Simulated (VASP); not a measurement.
# KH5 (F-43m) in VASP: further runs

One crystal, KH5, is run at these levels: PBE; tasks: single point, relaxation of cell and atoms.

Everything below comes from runs of VASP 6.6.1. Logs are shortened: lines on timing, memory, paths and dates and some standing lists are left out, and cuts for length are marked.

### Step 1. The undisturbed crystal

It takes space group F-43m (No. 216, cubic). The conventional cell has a = 6.096 Å, b = 6.096 Å, c = 6.096 Å, α = 90.00°, β = 90.00°, γ = 90.00°. Around K (site symmetry -43m) lie 16 H at 2.64 Å. H (site symmetry -43m) is surrounded by 12 H at 2.49 Å and 4 K at 2.64 Å. H (site symmetry 3m) is surrounded by 3 H at 1.45 Å.

The cell was built by a generator and needn't be a form met in nature.

### Step 2. Single point, PBE (species swapped into the HoCu5 type (F-43m, No. 216))

The input, INCAR:

```
  ALGO = Normal
  EDIFF = 1E-7
  ENCUT = 520
  GGA = PE
  ISIF = 2
  ISMEAR = 0
  LASPH = True
  LCHARG = False
  LREAL = False
  LWAVE = False
  NBANDS = 16
  NELM = 100
  PREC = Accurate
  SIGMA = 0.1
```

The input, KPOINTS:

```
k-points
0
Gamma
  10 10 10
```

The input, POSCAR:

```
KH5
1.0
    0.0000000000      3.0480783259      3.0480783259
    3.0480783259      0.0000000000      3.0480783259
    3.0480783259      3.0480783259      0.0000000000
K H
1 5
Direct
    0.0000000000      0.0000000000      0.0000000000
    0.2500000000      0.2500000000      0.2500000000
    0.5838590088      0.5838590088      0.5838590088
    0.2484229735      0.5838590088      0.5838590088
    0.5838590088      0.5838590088      0.2484229735
    0.5838590088      0.2484229735      0.5838590088
```

Potentials or basis: VASP PAW PBE potentials, release 64 (K_sv, H).

Started as:

```
$ cat potpaw_PBE.64/K_sv/POTCAR potpaw_PBE.64/H/POTCAR > POTCAR
$ mpirun -np 1 vasp_std > vasp.out
```

OUTCAR:

```text
EDIFF = 1E-7
   ENCUT = 520
   GGA = PE
   ISIF = 2
   ISMEAR = 0
   LASPH = True
   LREAL = False
   NELM = 100
   PREC = Accurate

 ion  position               nearest neighbor table
   1  0.000  0.000  0.000-
   2  0.250  0.250  0.250-
   3  0.584  0.584  0.584-
   4  0.248  0.584  0.584-
   5  0.584  0.584  0.248-
   6  0.584  0.248  0.584-

  LATTYP: Found a face centered cubic cell.
 ALAT       =     6.0961566518

  Lattice vectors:

 A1 = (   0.0000000000,   3.0480783259,   3.0480783259)
 A2 = (   3.0480783259,   0.0000000000,   3.0480783259)
 A3 = (   3.0480783259,   3.0480783259,   0.0000000000)

Analysis of symmetry for initial positions (statically):
=====================================================================
 Subroutine PRICEL returns:
 Original cell was already a primitive cell.

 Routine SETGRP: Setting up the symmetry group for a
 face centered cubic supercell.

 Subroutine GETGRP returns: Found 24 space group operations
 (whereof 24 operations were pure point group operations)
 out of a pool of 48 trial point group operations.

The static configuration has the point symmetry T_d .

Analysis of symmetry for dynamics (positions and initial velocities):
=====================================================================
 Subroutine PRICEL returns:
 Original cell was already a primitive cell.

 Routine SETGRP: Setting up the symmetry group for a
 face centered cubic supercell.

 Subroutine GETGRP returns: Found 24 space group operations
 (whereof 24 operations were pure point group operations)
 out of a pool of 48 trial point group operations.

The dynamic configuration has the point symmetry T_d .

 Subroutine INISYM returns: Found 24 space group operations
 (whereof 24 operations are pure point group operations),
 and found     1 'primitive' translations

----------------------------------------------------------------------------------------

                                     Primitive cell

  volume of cell :      56.6381

  direct lattice vectors                    reciprocal lattice vectors
     0.000000000  3.048078326  3.048078326    -0.164037779  0.164037779  0.164037779
     3.048078326  0.000000000  3.048078326     0.164037779 -0.164037779  0.164037779
     3.048078326  3.048078326  0.000000000     0.164037779  0.164037779 -0.164037779

  length of vectors
     4.310633708  4.310633708  4.310633708     0.284121768  0.284121768  0.284121768

  position of ions in fractional coordinates (direct lattice)
     0.000000000  0.000000000  0.000000000
     0.250000000  0.250000000  0.250000000
     0.583859009  0.583859009  0.583859009
     0.248422973  0.583859009  0.583859009
     0.583859009  0.583859009  0.248422973
     0.583859009  0.248422973  0.583859009

  ion indices of the primitive-cell ions
   primitive index   ion index
                 1           1
                 2           2
                 3           3
                 4           4
                 5           5
                 6           6

----------------------------------------------------------------------------------------

 KPOINTS: k-points

Automatic generation of k-mesh.
 Grid dimensions read from file:
 generate k-points for:   10   10   10

 Generating k-lattice:

  Cartesian coordinates                     Fractional coordinates (reciprocal lattice)
    -0.016403778  0.016403778  0.016403778     0.100000000  0.000000000  0.000000000
     0.016403778 -0.016403778  0.016403778     0.000000000  0.100000000  0.000000000
     0.016403778  0.016403778 -0.016403778     0.000000000  0.000000000  0.100000000

  Length of vectors
     0.028412177  0.028412177  0.028412177

  Shift w.r.t. Gamma in fractional coordinates (k-lattice)
     0.000000000  0.000000000  0.000000000

 Subroutine IBZKPT returns following result:
 ===========================================

 Found     47 irreducible k-points:

 Following reciprocal coordinates:
            Coordinates               Weight
  0.000000  0.000000  0.000000      1.000000
  0.100000  0.000000  0.000000      8.000000
  0.200000  0.000000  0.000000      8.000000
  0.300000  0.000000  0.000000      8.000000
  0.400000  0.000000  0.000000      8.000000
  0.500000  0.000000  0.000000      4.000000
[... 16 lines left out ...]
  0.300000  0.300000  0.000000      6.000000
  0.400000  0.300000  0.000000     24.000000
 [... further k-points ...]
   k-points           NKPTS =     47   k-points in BZ     NKDIM =     47   number of bands    NBANDS=     16
   number of dos      NEDOS =    301   number of ions     NIONS =      6
   total plane-waves  NPLWV =  32768
   dimension x,y,z NGX =    32 NGY =   32 NGZ =   32
   dimension x,y,z NGXF=    64 NGYF=   64 NGZF=   64
   ions per type =               1   5
   NGX,Y,Z   is equivalent  to a cutoff of  12.34, 12.34, 12.34 a.u.
   NGXF,Y,Z  is equivalent  to a cutoff of  24.68, 24.68, 24.68 a.u.
 SYSTEM =  unknown system
   PREC   = accura    normal or accurate (medium, high low for compatibility)
   ISTART =      0    job   : 0-new  1-cont  2-samecut
   ICHARG =      2    charge: 1-file 2-atom 10-const
   ISPIN  =      1    spin polarized calculation?
   LNONCOLLINEAR =      F non collinear calculations
   LSORBIT =      F    spin-orbit coupling
   LASPH  =      T    aspherical Exc in radial PAW
   ENCUT  =  520.0 eV  38.22 Ry    6.18 a.u.   8.01  8.01  8.01*2*pi/ulx,y,z
   NELM   =    100;   NELMIN=  2; NELMDL= -5     # of ELM steps
   EDIFF  = 0.1E-06   stopping-criterion for ELM
   LREAL  =      F    real-space projection
   EDIFFG = 0.1E-05   stopping-criterion for IOM
   NSW    =      0    number of steps for IOM
   IBRION =     -1    ionic relax: 0-MD 1-quasi-New 2-CG
   NFREE  =      0    steps in history (QN), initial steepest desc. (CG)
   ISIF   =      2    stress and relaxation
   ISYM   =      2    0-nonsym 1-usesym 2-fastsym
   POTIM  = 0.5000    time-step for ionic-motion
   TEBEG  =    0.0;   TEEND  =   0.0 temperature during run
   PSTRESS=    0.0 pullay stress
   NELECT =      14.0000    total number of electrons
   NUPDOWN=      -1.0000    fix difference up-down
   EMIN   =  10.00;   EMAX   =-10.00  energy-range for DOS
   EFERMI =   0.00;   METHOD = LEGACY
   ISMEAR =     0;   SIGMA  =   0.10  broadening in eV -4-tet -1-fermi 0-gaus
   EFERMI_NEDOS =   21; number of points for ismear=-14 and -15
   IALGO  =     38    algorithm
   IMIX   =      4    mixing-type and parameters
     AMIX     =   0.40;   BMIX     =  1.00
     AMIX_MAG =   1.60;   BMIX_MAG =  1.00
  volume/ion in A,a.u.               =       9.44        63.70
  Fermi-wavevector in a.u.,A,eV,Ry     =   1.027420  1.941542 14.362202  1.055592
  Thomas-Fermi vector in A             =   2.161364
   LORBIT       =      0    0 simple, 1 ext, 2 COOP (PROOUT), +10 PAW based schemes
   GGA     = PE    functional components
   LHFCALC =     F    Hartree Fock is set to
   AEXX    =    0.0000 exact exchange contribution
   IVDW    =     0    specifies the selected vdW correction
   LEPSILON=     F    determine dielectric tensor
   LRPA    =     F    only Hartree local field effects (RPA)
 non-spin polarized calculation
 Gauss-broadening in eV      SIGMA  =   0.10
  energy-cutoff  :      520.00
  volume of cell :       56.64
 maximum number of plane-waves:      1542
   NGX = 17   NGY = 17   NGZ = 17

 number of electron      14.0000001 magnetization

 Free energy of the ion-electron system (eV)
  ---------------------------------------------------
  ext. energy  EPLUGINS =         0.00000000
  ---------------------------------------------------
  free energy    TOTEN  =       -10.96972862 eV

  energy without entropy =      -10.96046096  energy(sigma->0) =      -10.96509479

 E-fermi :  -0.2888     XC(G=0):  -8.5562

 val. band max:       -0.3458001554   @ k =  -0.4000   0.4000   0.2000
 cond. band min:      -0.2609936640   @ k =  -0.3000   0.4000   0.1000
 fundamental gap:      0.0848064914
 Fermi energy:        -0.2888333970

 k-point     1 :       0.0000    0.0000    0.0000
  band No.  band energies     occupation
      1     -29.3135      2.00000
      2     -12.8103      2.00000
      3     -12.8103      2.00000
      4     -12.8103      2.00000
      5      -9.4915      2.00000
      6      -0.6960      2.00000
[... 8 lines left out ...]
     15       7.0661      0.00000
     16      14.5283      0.00000

 k-point     2 :       0.1000    0.0000    0.0000
  band No.  band energies     occupation
      1     -29.3116      2.00000
      2     -12.8603      2.00000
      3     -12.8126      2.00000
      4     -12.8126      2.00000
      5      -9.3852      2.00000
      6      -0.9665      2.00000
[... 8 lines left out ...]
     15       7.3433      0.00000
     16      13.2268      0.00000

 k-point     3 :       0.2000    0.0000    0.0000
  band No.  band energies     occupation
      1     -29.3067      2.00000
      2     -12.9807      2.00000
      3     -12.8185      2.00000
      4     -12.8185      2.00000
      5      -9.1075      2.00000
      6      -1.6522      2.00000
[... 8 lines left out ...]
     15       8.0605      0.00000
     16      11.6465      0.00000

 k-point     4 :       0.3000    0.0000    0.0000
  band No.  band energies     occupation
      1     -29.3005      2.00000
      2     -13.1134      2.00000
      3     -12.8256      2.00000
      4     -12.8256      2.00000
      5      -8.7562      2.00000
      6      -2.4291      2.00000
[... 8 lines left out ...]
     15       9.6804      0.00000
     16      10.6121      0.00000

 k-point     5 :       0.4000    0.0000    0.0000
  band No.  band energies     occupation
      1     -29.2956      2.00000
      2     -13.2107      2.00000
      3     -12.8314      2.00000
      4     -12.8314      2.00000
      5      -8.4554      2.00000
      6      -3.0198      2.00000
[... 8 lines left out ...]
     15      10.2785      0.00000
     16      10.9333      0.00000

 k-point     6 :       0.5000    0.0000    0.0000
  band No.  band energies     occupation
      1     -29.2937      2.00000
      2     -13.2459      2.00000
      3     -12.8336      2.00000
      4     -12.8336      2.00000
      5      -8.3337      2.00000
      6      -3.2419      2.00000
[... 8 lines left out ...]
     15      10.6197      0.00000
     16      10.9939      0.00000
[... 267 lines left out ...]
 k-point    21 :      -0.3000    0.2000    0.0000
  band No.  band energies     occupation
      1     -29.2938      2.00000
      2     -13.1376      2.00000
      3     -12.9139      2.00000
      4     -12.8341      2.00000
      5      -8.5027      2.00000
      6      -2.6535      2.00000
[... 8 lines left out ...]
     15      10.1614      0.00000
     16      11.0327      0.00000

 k-point    22 :      -0.2000    0.2000    0.0000
  band No.  band energies     occupation
      1     -29.2985      2.00000
      2     -13.0889      2.00000
      3     -12.8865      2.00000
      4     -12.8218      2.00000
      5      -8.7097      2.00000
      6      -2.3167      2.00000
[... 8 lines left out ...]
     15       9.9213      0.00000
     16      10.0890      0.00000

 k-point    23 :       0.3000    0.3000    0.0000
  band No.  band energies     occupation
      1     -29.2965      2.00000
      2     -13.0508      2.00000
      3     -12.8720      2.00000
      4     -12.8720      2.00000
      5      -8.7907      2.00000
      6      -2.3287      2.00000
[... 8 lines left out ...]
     15      10.6454      0.00000
     16      10.8575      0.00000

 k-point    24 :       0.4000    0.3000    0.0000
  band No.  band energies     occupation
      1     -29.2926      2.00000
      2     -13.0809      2.00000
      3     -12.8937      2.00000
      4     -12.8816      2.00000
      5      -8.6788      2.00000
      6      -2.4964      2.00000
[... 8 lines left out ...]
     15      10.2850      0.00000
     16      10.7868      0.00000

 [... further k-points ...]

------------------------ aborting loop because EDIFF is reached ----------------------------------------

  FORCE on cell =-STRESS in cart. coord.  units (eV):
  Direction    XX          YY          ZZ          XY          YZ          ZX
  --------------------------------------------------------------------------------------
  -------------------------------------------------------------------------------------
  Total       -0.0061790     -0.0061790     -0.0061790     -0.0000000     -0.0000000      0.0000000
  in kB       -0.1747904     -0.1747904     -0.1747904     -0.0000000     -0.0000000      0.0000000
  external PRESSURE =      -0.1747904 kB  Pullay stress =       0.0000000 kB

 VOLUME and BASIS-vectors are now :
 -----------------------------------------------------------------------------
  energy-cutoff  :      520.00
  volume of cell :       56.64
      direct lattice vectors                 reciprocal lattice vectors
     0.000000000  3.048078326  3.048078326    -0.164037779  0.164037779  0.164037779
     3.048078326  0.000000000  3.048078326     0.164037779 -0.164037779  0.164037779
     3.048078326  3.048078326  0.000000000     0.164037779  0.164037779 -0.164037779

 POSITION                                       TOTAL-FORCE (eV/Angst)
 -----------------------------------------------------------------------------------
      0.00000      0.00000      0.00000         0.000000      0.000000     -0.000000
      1.52404      1.52404      1.52404        -0.000000      0.000000     -0.000000
      3.55930      3.55930      3.55930        -0.003550     -0.003550     -0.003550
      3.55930      2.53686      2.53686        -0.003550      0.003550      0.003550
      2.53686      2.53686      3.55930         0.003550      0.003550     -0.003550
      2.53686      3.55930      2.53686         0.003550     -0.003550      0.003550
 -----------------------------------------------------------------------------------
    total drift:                                0.000000      0.000000      0.000000

  FREE ENERGIE OF THE ION-ELECTRON SYSTEM (eV)
  ---------------------------------------------------
  free  energy   TOTEN  =       -10.9697286168 eV

  energy  without entropy=      -10.9604609569  energy(sigma->0) =      -10.96509479
```

It took 26 s on 1 thread of AMD EPYC 9R45 (Zen 5), shared host; peak memory 0.16 GiB.

What came out:

```yaml
Free_energy: -10.9697 eV
Pressure: 0.0 GPa
Largest_force: 0.006 eV/Å
Band_gap_on_the_k_mesh: none (metal or under the smearing width)
```

Forces in eV/Å, atoms in the order of the input:
```
K    0.000  0.000  0.000
H    0.000  0.000  0.000
H   -0.004 -0.004 -0.004
H   -0.004  0.004  0.004
H    0.004  0.004 -0.004
H    0.004 -0.004  0.004
```

Levels at points of the mesh, in eV from the Fermi level:
```tsv
k point	band 3	band 4	band 5	band 6	band 7	band 8	band 9	band 10	band 11	band 12
(0.00, 0.00, 0.00)	-12.52	-12.52	-9.20	-0.41	0.88	0.88	0.88	5.76	5.76	5.76
(0.50, 0.00, 0.00)	-12.54	-12.54	-8.04	-2.95	0.16	0.16	0.33	7.90	7.98	7.98
(0.50, 0.50, 0.00)	-12.62	-12.62	-8.38	-2.29	-0.47	0.36	0.36	6.61	8.67	8.69
```

### Step 3. Relaxation of cell and atoms, PBE (species swapped into the HoCu5 type (F-43m, No. 216))

The input, INCAR:

```
SYSTEM = KH5
PREC = Accurate ; ENCUT = 600
EDIFF = 1E-6 ; ISMEAR = 0
SIGMA = 0.1 ; LREAL = .FALSE.
LASPH = .TRUE. ; NELM = 100
ALGO = Normal ; ISIF = 3
LWAVE = .FALSE. ; LCHARG = .FALSE.
GGA = PE ; IBRION = 2
NSW = 100 ; EDIFFG = -0.01
```

The input, KPOINTS:

```
Automatic mesh
0
G
  10 10 10
  0 0 0
```

The input, POSCAR:

```
KH5
1.0
    0.0000000000      3.0432222024      3.0432222024
    3.0432222024      0.0000000000      3.0432222024
    3.0432222024      3.0432222024      0.0000000000
K H
1 5
Direct
    0.0000000000      0.0000000000      0.0000000000
    0.2500000000      0.2500000000      0.2500000000
    0.5840239044      0.5840239044      0.5840239044
    0.2479282868      0.5840239044      0.5840239044
    0.5840239044      0.5840239044      0.2479282868
    0.5840239044      0.2479282868      0.5840239044
```

Potentials or basis: VASP PAW PBE potentials, release 64 (K_sv, H).

Started as:

```
$ cat potpaw_PBE.64/K_sv/POTCAR potpaw_PBE.64/H/POTCAR > POTCAR
$ mpirun -np 1 vasp_std > vasp.out
```

Wall time 1.7 min (1 thread of AMD EPYC 9R45 (Zen 5), shared host); peak memory 0.2 GiB.

Results (log left out):

```yaml
Free_energy: -10.9703 eV
Relaxed_volume: 9.49 Å³/atom
Relaxed_cell: a = 4.318 Å, b = 4.318 Å, c = 4.318 Å, α = 60.00°, β = 60.00°, γ = 60.00°
Space_group_after_relaxing_to_0.05_Å: F-43m (No. 216)
Energy_gained_by_relaxing: 0.1 meV/atom
Ionic_steps: 8
Pressure_after_relaxing: 0.0 GPa
Largest_force_after_relaxing: 0.006 eV/Å
Band_gap_on_the_k_mesh: none (metal or under the smearing width)
```

Forces on the atoms (eV/Å):
```
K    0.000  0.000  0.000
H    0.000  0.000  0.000
H   -0.004 -0.004 -0.004
H   -0.004  0.004  0.004
H    0.004  0.004 -0.004
H    0.004 -0.004  0.004
```

Step by step:
| step | energy change (eV) | largest force (eV/Å) | pressure (GPa) | volume (Å³) |
| --- | --- | --- | --- | --- |
| 1 | 0.0000 | 0.0087 | 0.19 | 56.37 |
| 2 | -0.0001 | 0.0095 | 0.19 | 56.46 |
| 3 | -0.0003 | 0.0116 | 0.02 | 56.74 |
| 4 | -0.0003 | 0.0123 | -0.02 | 56.83 |
| 5 | -0.0003 | 0.0127 | -0.01 | 56.88 |
| 6 | -0.0003 | 0.0136 | -0.09 | 57.00 |
| 7 | -0.0003 | 0.0130 | -0.05 | 56.92 |
| 8 | -0.0004 | 0.0064 | -0.03 | 56.95 |

Final structure:
```
K H
1.0
     0.00000    3.05359    3.05359
     3.05359    0.00000    3.05359
     3.05359    3.05359    0.00000
K H
1 5
Cartesian
  0.0000 0.0000 0.0000
  1.5268 1.5268 1.5268
  3.5644 3.5644 3.5644
  3.5644 2.5428 2.5428
  2.5428 2.5428 3.5644
  2.5428 3.5644 2.5428
```

Levels at points of the mesh, in eV from the Fermi level:
| k point | band 3 | band 4 | band 5 | band 6 | band 7 | band 8 | band 9 | band 10 | band 11 |
| --- | --- | --- | --- | --- | --- | --- | --- | --- | --- |
| (0.00, 0.00, 0.00) | -12.53 | -12.53 | -9.20 | -0.42 | 0.88 | 0.88 | 0.88 | 5.75 | 5.75 |
| (0.50, 0.00, 0.00) | -12.55 | -12.55 | -8.06 | -2.94 | 0.16 | 0.16 | 0.32 | 7.87 | 7.96 |
| (0.50, 0.50, 0.00) | -12.62 | -12.62 | -8.39 | -2.29 | -0.46 | 0.36 | 0.36 | 6.58 | 8.64 |
